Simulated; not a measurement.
**Equation of state of rhodium, dhcp**

Method: DFT, BLYP, plane waves (420 eV) with PAW, scalar-relativistic. (PAW data from PBE, frozen cores regenerated.)

The cell is scaled uniformly from the relaxed one, with fractional coordinates and shape fixed. Energies are extrapolated to zero smearing, pressures are those at the given smearing. Magnetic state: spin not included.

| V (Å³/atom) | E − E₀ (meV/atom) | P (GPa) |
| --- | --- | --- |
| 13.091 | 178.3 | 37.74 |
| 13.686 | 70.6 | 21.93 |
| 14.282 | 15.0 | 9.60 |
| 14.877 | 0.0 | 0.00 |
| 15.472 | 16.6 | -7.46 |
| 16.067 | 57.6 | -13.23 |
| 16.662 | 117.5 | -17.66 |

Q: Fit a third-order Birch-Murnaghan equation.

A: V₀ = 14.84 Å³/atom, B₀ = 214 GPa, B₀′ = 5.3.

Cost: 7 timed runs behind this (BLYP equation of state; inputs of 4 atoms) took 3.7 to 5.7 s of wall time each (median 4.4 s), on 2 threads of Arm Neoverse V1. The hosts were shared, and the program was a development build.
